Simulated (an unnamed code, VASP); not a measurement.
One calculation of MoS2, two programs

```xyz
3
Lattice="3.1539 0.0000 0.0000 -1.5770 2.7314 0.0000 0.0000 0.0000 32.0000" Properties=species:S:1:pos:R:3 pbc="T T T"
Mo    0.0000    0.0000   16.0000
S     0.0000    1.8209   17.5675
S     0.0000    1.8209   14.4325
```

The cell was built by a generator and needn't be a form met in nature.

Alike in both runs: functional PBE; dispersion D3(BJ); k mesh 12 × 12 × 1; occupations gaussian, width 0.02 eV; no spin polarisation.

The unnamed code relaxed the structure, and its values are those at the end. VASP's run is a single point on that final structure, the one shown.

|  | VASP | unnamed code |
| --- | --- | --- |
| version | VASP 6.6.1 | unnamed code |
| potentials or method | VASP PAW PBE potentials, release 64 (Mo_sv, S) | scalar-relativistic, plane waves, PAW |
| plane-wave cutoff (eV) | 520 | 420 |
| valence electrons in the cell | 26 | 26 |

```csv
,VASP,unnamed code,unnamed code less VASP
gap on the k mesh at the Fermi level (eV),1.78,1.78,-0.004
least direct gap on the mesh (eV),1.78,1.78,-0.004
rms of the force components (eV/Å),0.006,0.000,-0.0060
```

Expect the measured gap to be larger: semilocal functionals such as PBE lack the derivative discontinuity.
